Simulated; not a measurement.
All numbers below come from DFT PBE, scalar-relativistic, plane waves, PAW. All cells share a 420 eV cutoff and Γ-centred k meshes spaced about 0.3 Å⁻¹ or finer (0.25 for metals, 2π included). No spin polarisation.

These relaxed cells of Ru2Pt all derive from the fcc lattice, more or less distorted, and differ in how Ru and Pt are arranged on its sites.

Cell 1.

```
CELL_PARAMETERS angstrom
-1.36116 1.36116 5.83013
1.36116 -1.36116 5.83013
1.36116 1.36116 -5.83013
ATOMIC_POSITIONS crystal
Ru 0.32504 0.32504 0.00000
Ru 0.67496 0.67496 0.00000
Pt 0.00000 0.00000 0.00000
```

Cell 2.

```
CELL_PARAMETERS angstrom
2.72711 0.00000 0.00000
-1.36356 2.36175 0.00000
0.00000 0.00000 6.72691
ATOMIC_POSITIONS crystal
Ru 0.66667 0.33333 0.65287
Ru 0.33333 0.66667 0.34713
Pt 0.00000 0.00000 0.00000
```

Cell 3.

```
CELL_PARAMETERS angstrom
-1.36366 1.91199 4.13820
1.36366 -1.91199 4.13820
1.36366 1.91199 -4.13820
ATOMIC_POSITIONS crystal
Ru 0.67582 0.67582 0.00000
Ru 0.32418 0.32418 0.00000
Pt 0.00000 0.00000 0.00000
```

Problem. Which ordering is lowest in energy, and how far above it lie the others?

Solution. Cell 1 (I4/mmm) is lowest; cell 3 (Immm) lies 24 meV/atom higher and cell 2 (P-3m1) lies 36 meV/atom higher. Cell 1, 14.4 Å³/atom, no gap on its mesh: Ru is surrounded by 8 Ru at 2.60–2.72 Å and 4 Pt at 2.80 Å; around Pt lie 4 Pt at 2.72 Å and 8 Ru at 2.80 Å. Cell 3, 14.4 Å³/atom, no gap on its mesh: around Ru lie 6 Ru at 2.65–2.73 Å, 5 Pt at 2.68–2.76 Å and 1 Ru at 2.91 Å; Pt is surrounded by 10 Ru at 2.68–2.76 Å and 2 Pt at 2.73 Å. Cell 2, 14.4 Å³/atom, no gap on its mesh: around Ru lie 9 Ru at 2.59–2.73 Å and 3 Pt at 2.82 Å; Pt has 6 Pt at 2.73 Å and 6 Ru at 2.82 Å.

The k mesh leaves some 4 meV/atom of noise in the energy of each metallic cell. Spin–orbit coupling, which can matter for Pt, is left out. Trial moments fell under 0.15 μB along the way in P-3m1 and Immm; another start might hold them. With atoms moved at random, cell 1 and cell 3 came back. Cell 2 had no clear such test and can be a saddle point. Other orderings may lie lower. Some structure types and database cells were kept out of the candidates from the start, so a known form may be missing.

Wall time of the runs, where recorded: PBE single point (2 runs, 3 atoms), 1.9 to 7.3 s each on one thread; PBE cell relaxation (3 runs, 3 atoms), 21 to 54 s each on one thread; PBE phonon run, 4 min on 3 threads. They ran on AMD EPYC 9R45 (Zen 5). Launch command of the longest: `dft run input.yaml --threads 3 --pin off --max-ram 7680MiB --backend cpu --events-out ev --progress --plain --runs-dir out`. Each time covers all that its run computed. The hosts were shared, so the times are rough. The program was a development build.
